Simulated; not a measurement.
Level of theory: DFT PBE, scalar-relativistic, plane waves, PAW. The screen uses 420 eV, coarse Γ-centred meshes (up to 0.6 Å⁻¹ on the start cell), Gaussian smearing of 0.2 eV, tolerances of 0.08 eV/Å and 0.8 GPa and 16 steps at most, with the symmetry of each start kept. No spin polarisation. Energies are free energies per atom, good to about 0.1 eV/atom between metallic cells, end volumes are rough, and groups of ends are read at 0.1 Å.

Two trial cells of Zn₃S₅, not yet relaxed:

A.

```xyz
8
Lattice="6.0090 0.0000 0.0000 0.0000 6.0090 0.0000 0.0000 0.0000 4.3730" Properties=species:S:1:pos:R:3 pbc="T T T"
Zn    3.0045    0.0000    0.2268
Zn    0.0000    3.0045    0.2268
Zn    3.0045    3.0045    1.4688
S     4.3944    4.3944    1.5817
S     1.6146    1.6146    1.5817
S     1.6146    4.3944    1.5817
S     4.3944    1.6146    1.5817
S     0.0000    0.0000    0.6908
```

B.

```xyz
8
Lattice="4.6090 0.0000 0.0000 -2.3045 3.9915 0.0000 0.0000 0.0000 9.0094" Properties=species:S:1:pos:R:3 pbc="T T T"
Zn    0.0000    2.6610    0.0000
Zn    2.3045    1.3305    0.0000
Zn    0.0000    0.0000    4.5047
S     0.0000    2.6610    3.4069
S     0.0000    2.6610    5.6025
S     2.3045    1.3305    5.6025
S     2.3045    1.3305    3.4069
S     0.0000    0.0000    0.0000
```

**Question.** Does the order of the two change on relaxation?

**Answer.** As given, B is lower by 0.27 eV/atom. Relaxed, A is lower by 0.48 eV/atom, so the order turns round. A goes from P4mm at 19.7 Å³/atom to P4mm at 25.9 Å³/atom and gains 0.83 eV/atom. B goes from P6/mmm at 20.7 Å³/atom to P6/mmm at 18.4 Å³/atom and gains 0.09 eV/atom. The closest pair in A goes from Zn–S at 1.97 Å to Zn–S and S–S at 2.38 Å. The closest pair in B goes from S–S at 2.20 Å to S–S at 2.11 Å. At the end: counting S atoms around Zn (those within 1.25 times the shortest such distance or 1.15 times the sum of covalent radii, 1.27 where that leaves under three; the shortest distance is added where it exceeds 1.18 times the sum of covalent radii; a slash parts the counts of unlike sites), A has Zn 4 and B has Zn 5 from 2.7 Å/12 from 2.9 Å. A holds S–S units of three or more atoms (shortest 2.38 Å); B holds S–S pairs (shortest 2.11 Å). The lowest end among all the guesses of this search lies 0.26 eV/atom under the better of the two.

No dispersion correction is applied, so the spacing and binding between layers, chains or molecules are poorly described (P4mm), and this can change margins and order among such cells.

Cost: of two of the runs behind this (PBE cell relaxation; inputs of 8 atoms), the shorter took 70 s of wall time and the longer 3.1 min, on one thread of Intel Xeon at 2.5 GHz (Skylake/Cascade Lake). Launch command: `dft run input.yaml --threads 1 --pin off --max-ram 2560MiB --backend cpu --events-out ev --progress --plain --runs-dir out`. The hosts were shared with other jobs. The program was a development build.
